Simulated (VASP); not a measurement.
# Settings for MoSe₂: relaxation of the cell

MoSe₂, P6_3/mmc (no. 194), 6 atoms in the cell. MS2; PAW potentials Mo_sv, Se (PBE set). VASP 6.6.1. The cell is changed on purpose: volume scaled by 1.1.

Wanted: cell volume within 0.05 %; lattice lengths within 0.03 %; shortest distances from each atom, periodic images included within 0.002 Å.

What the run is for: cell; Accuracy asked: tight.

The series start from Plane-wave cutoff (eV): 370; k-point mesh: 6 × 6 × 2; Relaxation passes: 2; Ionic threshold (EDIFFG): -0.005; Electronic threshold (eV): 1e-6; Precision mode (PREC): Accurate; Relaxation algorithm: IBRION=2 POTIM=0.5. Each series keeps the choices made before it, and each single choice may use up half of a tolerance. Times cover all steps of a run.

## Plane-wave cutoff (eV)

| Plane-wave cutoff (eV) | Cell volume (Å³) | Lattice lengths, largest deviation against the largest value | Shortest distances from each atom, periodic images included, largest deviation (Å) | Time (s) |
|---|---|---|---|---|
| 240 | 118.8 | 6.7 % | 0.0295 | 304 |
| 280 | 128.4 | 0.94 % | 0.0010 | 310 |
| 320 | 127.8 | 1.3 % | 0.0028 | 306 |
| 370 | 126.8 | 2 % | 0.0040 | 525 |
| 430 | 128.3 | 1 % | 0.0017 | 598 |
| 510 | 129.7 | 0.031 % | 0.0002 | 788 |
| 640 (reference) | 129.7 | 0 % | 0.0000 | 869 |

Chosen: 640; the next looser run is off by more than half of the tolerance, so convergence isn't shown beyond this value.

## k-point mesh

| k-point mesh | Cell volume (Å³) | Lattice lengths, largest deviation against the largest value | Shortest distances from each atom, periodic images included, largest deviation (Å) | Time (s) |
|---|---|---|---|---|
| 3 × 3 × 1 | 135.6 | 4.1 % | 0.0072 | 356 |
| 4 × 4 × 1 | 131.8 | 1.9 % | 0.0037 | 299 |
| 5 × 5 × 1 | 131.8 | 1.7 % | 0.0004 | 351 |
| 6 × 6 × 2 | 129.7 | 0.086 % | 0.0003 | 869 |
| 8 × 8 × 2 | 129.9 | 0.2 % | 0.0002 | 1113 |
| 9 × 9 × 2 (reference) | 129.6 | 0 % | 0.0000 | 912 |

Chosen: 9 × 9 × 2; the next looser run is off by more than half of the tolerance, so convergence isn't shown beyond this value.

## Relaxation passes

| Relaxation passes | Cell volume (Å³) | Lattice lengths, largest deviation against the largest value | Shortest distances from each atom, periodic images included, largest deviation (Å) | Time (s) |
|---|---|---|---|---|
| 1 | 129.7 | 0.0056 % | 0.0004 | 666 |
| 2 | 129.6 | 0.0015 % | 0.0001 | 912 |
| 3 (reference) | 129.6 | 0 % | 0.0000 | 1442 |

Chosen: 2, the loosest value from which every tighter one stays within half of the tolerance.

## Ionic threshold (EDIFFG)

| Ionic threshold (EDIFFG) | Cell volume (Å³) | Lattice lengths, largest deviation against the largest value | Shortest distances from each atom, periodic images included, largest deviation (Å) | Time (s) |
|---|---|---|---|---|
| -0.05 | 125.7 | 3.1 % | 0.0006 | 748 |
| -0.02 | 129.6 | 0.13 % | 0.0001 | 1092 |
| -0.01 | 129.6 | 0.13 % | 0.0001 | 1095 |
| -0.005 | 129.6 | 0.081 % | 0.0001 | 912 |
| -0.002 (reference) | 129.7 | 0 % | 0.0000 | 1206 |

Chosen: -0.002; the next looser run is off by more than half of the tolerance, so convergence isn't shown beyond this value.

## All choices together

| Input | Cell volume (Å³) | Lattice lengths, largest deviation against the largest value | Shortest distances from each atom, periodic images included, largest deviation (Å) | Time (s) |
|---|---|---|---|---|
| the program's defaults (naive) | 122.6 | 4.3 % | 0.0213 | 13 |
| chosen settings | 129.7 | 0 % | 0.0000 | 1206 |
| reference settings throughout | 129.7 | 0 % | 0.0000 | 1340 |

The chosen settings stay within the tolerance of the reference run, but the reference itself isn't shown to be converged in: Plane-wave cutoff (eV), k-point mesh, Ionic threshold (EDIFFG), Electronic threshold (eV).

Values of the reference run: Lattice lengths: 3.288, 3.288, 13.85 Å.

## The input

INCAR.step1:
```
ALGO = Normal
EDIFF = 1E-6
EDIFFG = -0.002
EFERMI = MIDGAP
ENCUT = 640
GGA_COMPAT = False
IBRION = 2
ISIF = 3
ISMEAR = 0
KPAR = 8
LASPH = True
LCHARG = False
LMIXTAU = True
LREAL = False
LWAVE = False
METAGGA = MS2
NELM = 120
NELMIN = 4
NSW = 80
POTIM = 0.5
PREC = Accurate
SIGMA = 0.03
```

INCAR.step3, as INCAR.step1 but for:
```
- EDIFFG = -0.002
- IBRION = 2
- ISIF = 3
- NELMIN = 4
- NSW = 80
- POTIM = 0.5
+ ISIF = 2
```

KPOINTS:
```
Automatic mesh
0
Gamma
  9 9 2
  0 0 0
```

POSCAR.step1:
```
MoSe2
1.0
    3.3941370196      0.0000000000      0.0000000000
   -1.6970685098      2.9394088829      0.0000000000
    0.0000000000      0.0000000000     13.3164134894
Mo Se
2 4
Direct
    0.6666666667      0.3333333333      0.7500000000
    0.3333333333      0.6666666667      0.2500000000
    0.6666666667      0.3333333333      0.3750000000
    0.3333333333      0.6666666667      0.8750000000
    0.6666666667      0.3333333333      0.1250000000
    0.3333333333      0.6666666667      0.6250000000
```

Commands (each step's output is kept before the next begins):
```
cat potpaw_PBE.64/Mo_sv/POTCAR potpaw_PBE.64/Se/POTCAR > POTCAR
cp INCAR.step1 INCAR
cp POSCAR.step1 POSCAR
mpirun -np 8 vasp_std > vasp.out
cp CONTCAR POSCAR
mpirun -np 8 vasp_std > vasp.out
cp CONTCAR POSCAR
cp INCAR.step3 INCAR
mpirun -np 8 vasp_std > vasp.out
```

The chosen input took VASP 6.6.1 1206 s on 8 cores (AMD EPYC 9R45 (Zen 5)), a shared host.

## An input that fails: too few ionic steps

It ends without the result that was asked for.

Changes against the starting input:
```
(steps 1 and 2)
- NSW = 80
- NELM = 120
+ NSW = 2
+ NELM = 79
```
